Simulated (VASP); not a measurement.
Wanted: the native input for a VASP 6.6.1 run.

```yaml
Task: single point
Functional: PBE
Potentials_or_basis: VASP PAW PBE potentials, release 64 (S, Ag)
Cutoff: 520 eV
k_mesh: 6 × 6 × 6
Occupations: fermi-dirac, width 0.02 eV
Spin: no spin polarisation
Dipole_correction: no
Further_INCAR_settings: ALGO = Fast; EDIFF = 1e-06; NBANDS = 21
```

The structure of Ag2S lies in POSCAR:

```
Ag2S
1.0
    0.0000000000      3.0966612346      3.0966612346
    3.0966612346      0.0000000000      3.0966612346
    3.0966612346      3.0966612346      0.0000000000
S Ag
1 2
Direct
    0.0000000000      0.0000000000      0.0000000000
    0.2500000000      0.2500000000      0.2500000000
    0.7500000000      0.7500000000      0.7500000000
```

The cell was built by a generator and needn't be a form met in nature.

These files were run (other wordings do the same):

INCAR

```
PREC     = Accurate       # precision mode
ENCUT    = 520            # plane-wave cutoff, eV
EDIFF    = 1E-6           # SCF threshold, eV
ISMEAR   = -1             # smearing method
SIGMA    = 0.02           # smearing width, eV
LREAL    = F              # projectors in reciprocal space
LASPH    = T              # aspherical terms in the spheres
NELM     = 100            # most SCF steps
ALGO     = Fast           # electronic algorithm
ISIF     = 2              # what is computed and relaxed
LWAVE    = F              # write WAVECAR
LCHARG   = F              # write CHGCAR
GGA      = PE             # functional
NBANDS   = 21             # bands
```

KPOINTS

```
regular mesh
0
Gamma
  6 6 6
```

Potentials or basis: VASP PAW PBE potentials, release 64 (S, Ag).

The run is started by

```bash
$ cat potpaw_PBE.64/S/POTCAR potpaw_PBE.64/Ag/POTCAR > POTCAR
$ mpirun -np 1 vasp_std > vasp.out
```

It gave:

```
Pressure               : 1.3 GPa
Band gap on the k mesh : none (metal or under the smearing width)
```

Wall time 15 s on 1 thread of AMD EPYC 9R45 96-Core Processor (Zen 5), on a shared host, peak memory 0.17 GiB.
